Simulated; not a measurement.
Level of theory: DFT PBE, scalar-relativistic, plane waves, PAW. All cells share a 420 eV cutoff and Γ-centred k meshes spaced at most about 0.3 Å⁻¹ (about 0.25 or finer for metals, 2π included). Spin is collinear in cells that carry moments; the others ran without spin or lost their moments.

All energies are static (0 K, no zero-point motion).

Question: Order these relaxed structures of NbInSe4 by energy, lowest first, with the energy over the lowest of them.
A.
(no moments)
```
CELL_PARAMETERS angstrom
4.81496 0.00000 0.00000
-2.40748 4.16988 0.00000
0.00000 0.00000 6.34690
ATOMIC_POSITIONS crystal
Nb 0.00000 0.00000 0.50000
In 0.00000 0.00000 0.00000
Se 0.33333 0.66667 0.71213
Se 0.33333 0.66667 0.28787
Se 0.66667 0.33333 0.71213
Se 0.66667 0.33333 0.28787
```

B.
(parallel moments up to 2.4 μB)
```
CELL_PARAMETERS angstrom
0.00000 4.07880 4.07880
4.07880 0.00000 4.07880
4.07880 4.07880 0.00000
ATOMIC_POSITIONS crystal
In 0.75000 0.75000 0.75000
Nb 0.50000 0.50000 0.50000
Se 0.62352 0.12549 0.12549
Se 0.12549 0.12549 0.12549
Se 0.12549 0.62352 0.12549
Se 0.12549 0.12549 0.62352
```

C.
(parallel moments up to 2.1 μB)
```
CELL_PARAMETERS angstrom
6.52990 0.00000 0.00000
0.00000 6.52990 0.00000
0.00000 0.00000 5.48677
ATOMIC_POSITIONS crystal
In 0.00000 0.00000 0.50000
Nb 0.00000 0.00000 0.00000
Se 0.29912 0.29912 0.50000
Se 0.70088 0.70088 0.50000
Se 0.70088 0.29912 0.50000
Se 0.29912 0.70088 0.50000
```

Answer: A (0 meV/atom), B (496 meV/atom), C (758 meV/atom). Forms: A P6/mmm; B F-43m; C P4/mmm. Counting Se atoms around In and Nb (those within 1.25 times the shortest such distance or 1.15 times the sum of covalent radii, 1.27 where that leaves under three; the shortest distance is added where it exceeds 1.18 times the sum of covalent radii): A has Nb 12, In 12 from 3.3 Å; B has Nb 12 from 3.4 Å, In 12 from 3.4 Å; C has Nb 8 from 3.9 Å, In 4. C holds Se–Se units of three or more atoms (shortest 2.62 Å) (bonds between like non-metal atoms; other contacts aren't counted). All come from invented guesses. Even the lowest of the cells shown lies +0.19 eV/atom against the elements.

The magnetic state reached may not be the lowest. Cells relaxed within their symmetry can be saddle points. Some candidate types were left out of the draw beforehand, so a known form may be missing.
